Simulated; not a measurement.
The numbers come from plane-wave PAW DFT: r2SCAN, spin-orbit coupling, 500 eV, 6×6×5 Γ-centred k points, fermi-dirac occupations (width 0.1 eV). Nothing was relaxed.

Computed maps in the lattice plane spanned by b (left to right, 3.01 Å, 9 points from zero) and c (bottom to top, 4.31 Å, 13 points from zero), 90° apart, at height 0.500 along a. The fields are smooth PAW ones with compensation charges, not the true ones near nuclei.

Valence density. Digits on a logarithmic scale: 0 up to 0.03 e/Å³, each further digit a factor of 1.6, 9 from 1.3 e/Å³ up:
```
654322345
443222234
333233233
223444432
234666643
346799764
457999975
668999986
778999987
788899888
577777777
676655667
765433456
```

ELF less spin currents. Ten even steps from '0' (0.00) to '9' (0.90):
```
552000025
321000012
000000000
000122100
002566520
025777752
147744774
478611687
589833898
279977997
028877882
014533541
443200234
```

The cell is BC2Se. Which atoms lie within 0.2 Å of this plane, and where (fractions of b and c)?

B at (0.00, 0.12), Se at (0.50, 0.38). The whole cell:
```
B C Se
1.0
     3.03597    0.00000    0.00000
     0.00000    3.00522    0.00000
     0.00000    0.00000    4.30788
B C Se
1 2 1
Cartesian
  1.5180 0.0000 0.5342
  0.0000 0.0000 3.7306
  0.0000 1.5026 2.7183
  1.5180 1.5026 1.6370
```

The state carries no moments; the state need not be the lowest.

Origin: a known structure type with other elements, at an estimated volume, so it need not be a known compound. Caveats: started without moments under time reversal, so no moment could form; the k mesh is coarse if the cell is a metal; atoms or cell far from equilibrium.

Cost: the run behind this (4 atoms in its input) took 39 s of wall time on 2 threads (processor not recorded). The program was a development build.
